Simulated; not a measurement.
A relaxed cell of Ga2O is given with its symmetry left out. The cell was found from a structure generator's guess, not taken from experiment.

Computed with DFT PBE, scalar-relativistic, plane waves, PAW. Cutoff 420 eV, Γ-centred mesh, Gaussian smearing, no spin polarisation.

```
Ga O
1.0
     2.91202    0.00000    0.00000
     0.00000    2.91202    0.00000
     0.00000    0.00000    6.27304
Ga O
2 1
Direct
  0.00000 0.50000 0.23178
  0.50000 0.00000 0.76822
  0.00000 0.00000 0.00000
```

The zero of energy is the elements' standard structures at the same level (O₂ as a molecule); no fitted shifts are applied.

Task: Find its symmetry and describe it.

Result: P-4m2 (No. 115). Conventional cell: a = 2.912 Å, c = 6.273 Å. Around Ga lie 2 O at 2.06 Å; O is surrounded by 4 Ga at 2.06 Å.

Task: How far does it lie from the elements in energy?

Result: −0.70 eV/atom. A negative formation energy is needed for stability but isn't enough: competing phases decide.

Task: Is it a metal?

Result: Yes, bands cross the Fermi level on the 16×16×8 mesh.

The last run used a 16×16×8 mesh (in the run's order of axes) for its 3-atom cell and Gaussian smearing of 0.10 eV. The end has C222 (No. 21) at a tolerance of 0.01 Å; the cell shown is made exact in the group found at 0.05 Å. No dispersion correction is applied, so the spacing and binding between layers, chains or molecules are poorly described. The cell is a metal run without spin; a magnetic state may lie lower. A structure relaxed within its symmetry needn't be a true minimum.

Wall-clock times with 3 atoms in the input, where recorded: PBE single point, 3.2 s; PBE cell relaxation (2 runs), 58 s to 3.8 min each. They ran on one thread of AMD EPYC 9R45 (Zen 5). Launch command: `dft run input.yaml --threads 1 --pin off --max-ram 2560MiB --backend cpu --events-out ev --progress --plain --runs-dir out`. Each time covers all that its run computed. The hosts were shared with other jobs. The program was a development build.
